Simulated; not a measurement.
Hf3TiO8 on the sites of polar orthorhombic HfO2, 12 atoms and 138 valence electrons in a cell of about 135 Å³, was run 8 times, each time on 1 × NVIDIA H100 80GB HBM3 with 2 threads of AMD EPYC 7R13 Processor (Zen 3), on a shared host.

| run | k mesh | irreducible k | cutoff (eV) | plane waves | bands | SCF iterations | wall time | peak host memory (GiB) |
| --- | --- | --- | --- | --- | --- | --- | --- | --- |
| relaxation, PBE | 6×6×6 | 112 | 420 | 2707 | 83 | 168 | 2.2 min | 1.3 |
| relaxation, r2SCAN | 4×4×4 | 36 | 500 | 3423 | 83 | 55 | 35 s | 1.2 |
| bands, PBE | 6×6×6 | 112 | 420 | 2647 | 76 | 9 | 16 s | 1.2 |
| single point, r2SCAN | 6×6×6 | 112 | 500 | 3423 | 76 | 10 | 16 s | 1.8 |
| single point, HSE06 | 4×4×4 | 36 | 420 | 2647 | 76 | 22 | 120 s | 4.2 |
| single point, PBE+SOC | 6×6×6 | 112 | 420 | 2647 | 152 | 12 | 27 s | 1.4 |
| field response, r2SCAN | 4×4×4 | 36 | 500 | 3423 | 83 | 18 | 2 min | 6 |
| single point, PBE0 | 4×4×4 | 36 | 420 | 2647 | 76 | 22 | 100 s | 4.3 |

The slowest run (relaxation, PBE) took about 8 times as long as the quickest (single point, r2SCAN).

Only the levels marked +SOC include spin-orbit coupling.
